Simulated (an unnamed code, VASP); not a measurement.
HfSi2 in VASP and in the unnamed code

```
Hf Si
1.0
    -1.99485    3.00941    4.06439
     1.99485   -3.00941    4.06439
     1.99485    3.00941   -4.06439
Hf Si
2 4
Cartesian
  0.0000 1.5047 4.7573
  1.9948 1.5047 -0.6930
  0.0000 2.6744 1.1731
  0.0000 0.3350 1.1731
  1.9948 2.6744 2.8913
  1.9948 0.3350 2.8913
```

Alike in both runs: functional PBE; k mesh 10 × 10 × 10; occupations gaussian, width 0.1 eV; no spin polarisation.

The unnamed code relaxed the structure, and its values are those at the end. VASP's run is a single point on that final structure, the one shown.

|  | VASP | unnamed code |
| --- | --- | --- |
| version | VASP 6.6.1 | unnamed code |
| potentials or method | VASP PAW PBE potentials, release 64 (Hf_pv, Si) | scalar-relativistic, plane waves, PAW |
| plane-wave cutoff (eV) | 520 | 420 |
| valence electrons in the cell | 36 | 68 |

The unnamed code gave:

```
gap on the k mesh at the Fermi level (eV) : none
pressure (GPa)                            : 0.0
```

Q: Which values does VASP return?

A: gap on the k mesh at the Fermi level (eV): none; pressure (GPa): -0.2.

A gap of «none» marks a metal or a gap that the smearing closes. The two sets of potentials don't hold the same shells in valence.

Spin-orbit coupling is left out, which matters for the levels of Hf.
